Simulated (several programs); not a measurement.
CsI (honeycomb monolayer) from semi-empirical methods to plane-wave DFT

CsI (honeycomb monolayer), relaxed with r2SCAN in the unnamed code, was computed with several methods. In-plane lattice: a = 6.399 Å, b = 6.399 Å, γ = 120.0°; thickness between the outer nuclei 0.00 Å. Cs is surrounded by 3 I at 3.69 Å; I is surrounded by 3 Cs at 3.69 Å. Simulation only: spin-unpolarised, and no claim that this is the phase found in nature.

```cif
data_structure
_symmetry_space_group_name_H-M 'P 1'
_symmetry_Int_Tables_number 1
_cell_length_a 6.3994
_cell_length_b 6.3994
_cell_length_c 24.6000
_cell_angle_alpha 90.000
_cell_angle_beta 90.000
_cell_angle_gamma 120.000
_cell_volume 872.45
loop_
_atom_site_label
_atom_site_type_symbol
_atom_site_fract_x
_atom_site_fract_y
_atom_site_fract_z
_atom_site_occupancy
Cs1 Cs 0.33333 0.66667 0.33325 1
I1 I 0.66667 0.33333 0.33342 1
```
Two periodic directions, a and b.

Gaps and times are for a single point on this cell. Times are rough, from shared hosts (AMD EPYC 7R13 Processor; Arm Neoverse V2; NVIDIA H100 80GB HBM3), and each method has its own mesh and cell size. A dagger marks a closed or tiny gap in a crystal that DFT finds insulating: a failure of the method or a wrong SCF state. PM6 (MOPAC), PM7 (MOPAC), GFN1-xTB (tblite), GFN2-xTB (tblite) treat a cluster of cells at its zone centre, which samples few k points: where these miss a band edge, the gap comes out too large for that reason alone. Gaps from k meshes are read at a limited set of points (mesh, symmetry points, PBE's band edges), so each method's own least gap may be somewhat smaller. Force fields have no electrons; where one was fitted to this phase, its volume and modulus reflect the fit. xTB and the PM methods were fitted mostly to molecules, and can miss a solid's gap by electronvolts. Minimal bases can be far off for gaps. Times of the plane-wave ladder aren't listed, since it ran on unlike processors and cards. GLLB-SC's gap includes the derivative discontinuity. d marks a direct gap, i an indirect one (no mark: not told apart), a dash a value that wasn't computed or didn't pass its checks.

```tsv
method	kind	gap (eV)	atoms computed	processor time
PM7 (MOPAC)	semi-empirical	11.36	cluster	–
PM6 (MOPAC)	semi-empirical	9.03	cluster	–
ffield.eim (LAMMPS)	force field	–	2	–
GFN1-xTB (tblite)	tight binding	0.03†	cluster	–
GFN2-xTB (tblite)	tight binding	5.53	cluster	–
light PBE (260 eV and a coarse mesh)	light plane-wave	3.87 d	2	4.4 s
PBE+SOC	semilocal	3.62 i	2	–
PBE/single zeta (GPAW)	small basis	3.72 d	2	–
PBE	semilocal	3.88 d	2	–
LDA	semilocal	3.85 d	2	–
r2SCAN	semilocal	4.65 d	2	–
PBE0	hybrid	5.46 d	2	–
HSE06	hybrid	4.77 d	2	–
LC-ωPBE	hybrid	9.05 i	2	–
Hartree-Fock	exact exchange	8.92 d	2	–
HSE06+SOC	hybrid	4.49 i	2	–
GLLB-SC (GPAW)	model potential	9.03	2	–
```

Against HSE06 (4.77 eV) and with closed or daggered gaps left aside, the nearest gap at the points sampled is that of r2SCAN (-0.12 eV) and the farthest that of PM7 (MOPAC) (+6.59 eV). HSE06 is only a yardstick of convenience: for gaps this wide it usually falls short of measured ones, so a larger value can be the better one.

Runs without a result: ffield.eim (LAMMPS) (relaxation).

Only the rows marked +SOC include spin-orbit coupling.
